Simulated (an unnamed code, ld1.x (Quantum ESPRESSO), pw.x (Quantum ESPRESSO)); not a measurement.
**Equation-of-state test of one TM potential (S (Z = 16))**

ld1.x (Quantum ESPRESSO) 7.5 input, shortened:

```
&input
   title='S', zed=16., rel=1, dft='PBE', iswitch=3,
   config='[Ne] 3s2 3p4 3d-2'
 /
 &inputp
   pseudotype=2, tm=.true., lloc=-1, rcloc=1.10,
   nlcc=.true., rcore=1.20
 /
3
3S  1  0   2.00   0.00  1.40  1.40  0.0
3P  2  1   4.00   0.00  1.30  1.30  0.0
3D  3  2  -2.00   0.35  1.40  1.40  0.0
 &test
   configts(1)='3s2 3p4'
 /
```

Crystal test: bcc S in pw.x 7.5, no spin, 15³ k-points, Fermi–Dirac smearing 0.01 Ry, cutoffs 120/480 Ry. The lattice is a test structure that the element need not adopt, and mesh and smearing are coarse.

pw.x input:

```
&control
  calculation='scf', prefix='x', pseudo_dir='./', outdir='./tmp', tstress=.true., disk_io='none'
/
&system
  ibrav=0, nat=1, ntyp=1, ecutwfc=120, ecutrho=480, nbnd=10,
  occupations='smearing', smearing='fd', degauss=0.01
/
&electrons
  conv_thr=1e-09, mixing_beta=0.4, electron_maxstep=70
/
ATOMIC_SPECIES
S 1.0 S.UPF
CELL_PARAMETERS angstrom
  -1.57671351 1.57671351 1.57671351
  1.57671351 -1.57671351 1.57671351
  1.57671351 1.57671351 -1.57671351
ATOMIC_POSITIONS crystal
S 0.0000 0.0000 0.0000
K_POINTS automatic
15 15 15 0 0 0
```

```bash
pw.x < S.scf.in > S.scf.out
```

Problem. How does the run end?

Solution. It converges; the pressure is 0.34 GPa against 0.88 GPa from all-electron LAPW.  The log shows:

```
     number of electrons       =         6.00
     number of Kohn-Sham states=           10
     kinetic-energy cutoff     =     120.0000  Ry
     charge density cutoff     =     480.0000  Ry
     scf convergence threshold =      1.0E-09
     Exchange-correlation= PBE
     number of k points=   120  Fermi-Dirac smearing, width (Ry)=  0.0100
     iteration #  1     ecut=   120.00 Ry     beta= 0.40
     total energy              =     -20.78504693 Ry
     estimated scf accuracy    <       0.00098851 Ry
     iteration #  2     ecut=   120.00 Ry     beta= 0.40
     total energy              =     -20.78512575 Ry
     estimated scf accuracy    <       0.00029295 Ry
     iteration #  3     ecut=   120.00 Ry     beta= 0.40
     total energy              =     -20.78515204 Ry
     estimated scf accuracy    <       0.00001071 Ry
     iteration #  4     ecut=   120.00 Ry     beta= 0.40
     total energy              =     -20.78515300 Ry
     estimated scf accuracy    <       0.00000002 Ry
     iteration #  5     ecut=   120.00 Ry     beta= 0.40
     total energy              =     -20.78515306 Ry
     estimated scf accuracy    <          3.2E-09 Ry
     iteration #  6     ecut=   120.00 Ry     beta= 0.40
     total energy              =     -20.78515306 Ry
     estimated scf accuracy    <          2.8E-09 Ry
     iteration #  7     ecut=   120.00 Ry     beta= 0.40
     the Fermi energy is     9.3175 ev
!    total energy              =     -20.78515306 Ry
     estimated scf accuracy    <          4.4E-10 Ry
     smearing contrib. (-TS)   =      -0.00363929 Ry
     The total energy is F=E-TS. E is the sum of the following terms:
     one-electron contribution =       5.22172358 Ry
     hartree contribution      =       0.94451668 Ry
     xc contribution           =      -4.96253662 Ry
     ewald contribution        =     -21.98521742 Ry
     convergence has been achieved in   7 iterations
          total   stress  (Ry/bohr**3)                   (kbar)     P=        3.36
     Message from routine punch:
     Nothing written, as per user request (disk_io='none')
```

Time and hardware: one of the runs behind this took 1.6 s of wall time on one thread of Intel Xeon Gold 6455B. The host was shared with other jobs, which can slow a run.
